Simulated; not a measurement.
**HgSe: a single-point run**

Aim: a sound single-point run of HgSe. The structure is shown as the input types it.

Computed with an electronic-structure code (density functional or hybrid calculation with the settings of its input, plane waves (as first typed), unless a step's input says otherwise).

5 further runs of the same task are left out: 5 that didn't finish.

## Step 1: Starting point

Symmetry: F-43m, No. 216, cubic system. Conventional cell: a = 6.185 Å, b = 6.185 Å, c = 6.185 Å, α = 90.00°, β = 90.00°, γ = 90.00°. Hg (site symmetry -43m) is surrounded by 4 Se at 2.68 Å. Se (site symmetry -43m) is surrounded by 4 Hg at 2.68 Å.

Structure file:

```
Hg Se
1.0
     0.00000    3.09267    3.09267
     3.09267    0.00000    3.09267
     3.09267    3.09267    0.00000
Hg Se
1 1
Direct
  0.00000 0.00000 0.00000
  0.25000 0.25000 0.25000
```

## Step 2: The calculation

input.yaml

```yaml
crystal:
  lattice:
    - [0.0, 3.092665094, 3.092665094]
    - [3.092665094, 0.0, 3.092665094]
    - [3.092665094, 3.092665094, 0.0]
  atoms:
    - { symbol: Hg, position: [0.0, 0.0, 0.0] }
    - { symbol: Se, position: [0.25, 0.25, 0.25] }
kpoints:
  mp_grid: { grid: [6, 6, 6] }
hamiltonian:
  xc: pbe
scf:
  occupations: { method: fermi_dirac, width: 0.02 }
  n_extra_bands: 4
  convergence: { dr2_threshold: 1.0 }
  max_iter: 69
output:
  forces: true
  stress: true
  eigenvalues: true
```

Run with:

```console
> dft run input.yaml --threads 4 --pin off --max-ram 3686MiB --backend cpu --events-out ev --progress --plain --runs-dir out
```

What happens when this is run?

The run converged and reported no error, with warnings (force scf threshold loose, stress scf threshold loose). Its log warns: «scf.convergence.dr2_threshold = 1e0 eV is looser than this run's default, which is 1e-7 eV or tighter. The error in the forces grows as the threshold's square root ...»

The threshold asked is loose, but the program put off the close and ended at dr2 = 8.3e-9, so little accuracy was lost here.

Run again and compare: delete scf.convergence.dr2_threshold (the default then holds).

Run times: of two timed runs behind this (inputs of 2 atoms), the shorter took 1.3 s of wall time and the longer 1.6 s, on 4 threads (processor not recorded). Among them: PBE single point, 1.6 s. The program was a development build.
